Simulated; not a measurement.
**Calculated field gradients at the nuclei for TaNO under strain**

The cell is a structure deposited in the COD, relaxed with PBE at fixed cell and then changed (z stretched by 1 %, ions relaxed).

```xyz
12
Lattice="4.9900 0.0000 0.0000 0.0000 5.0500 0.0000 -0.8851 0.0000 5.1754" Properties=species:S:1:pos:R:3 pbc="T T T"
Ta    1.2745    0.2317    1.1198
Ta    3.2729    2.7567    1.4679
Ta    2.8304    4.8183    4.0556
Ta    0.8320    2.2933    3.7075
N     1.7889    3.8171    2.4749
N     2.7585    1.2921    0.1128
N     2.3160    1.2329    2.7005
N     1.3464    3.7579    5.0626
O    -0.0005    1.6364    1.8043
O     4.5479    4.1614    0.7834
O     4.1054    3.4136    3.3711
O    -0.4430    0.8886    4.3919
```

Atoms are numbered from 1 in the order listed; like atoms form one site, named after its first atom.

Level of theory: DFT, PBE, plane waves and PAW, scalar-relativistic, 420 eV cutoff, Γ-centred 6×6×6 k-points, Fermi–Dirac smearing 0.02 eV.

V_zz is the principal component of the electric field gradient with the largest magnitude, η = (V_xx − V_yy)/V_zz and C_Q = eQV_zz/h.

181Ta: I = 7/2, Q = 3170 mb; N-14: I = 1, Q = 20.44 mb; O-17: I = 5/2, Q = -25.58 mb. Quadrupole moments are those of Pyykkö's year-2017 table.

| site | atoms (order as listed) | first shell | V_zz (10²¹ V/m²) | η | C_Q (MHz) |
| --- | --- | --- | --- | --- | --- |
| Ta | 1, 2, 3, 4 | 3 O at 2.02–2.18 Å, 4 N at 2.06–2.18 Å | -13.03 | 0.65 | -999 |
| N | 5, 6, 7, 8 | 4 Ta at 2.06–2.18 Å | 1.14 | 0.40 | 0.563 |
| O | 9, 10, 11, 12 | 3 Ta at 2.02–2.18 Å | -2.99 | 0.86 | 1.85 |

Without spin–orbit coupling the gradients at and beside Ta can be off by some per cent, at some sites by more. With these PAW files V_zz is typically within 2 to 3 % of all-electron values, but misses above 10 % occur on Ta.

The run behind this (12 atoms in its input) needed 45 s of wall time on 4 threads of Arm Neoverse V1, with a peak memory of 0.88 GiB. The command was `dft run input.yaml --threads 4 --pin off --max-ram 8192MiB --backend cpu --events-out ev --progress --plain --runs-dir out`. The host was shared, so the time is rough. The program was a development build.
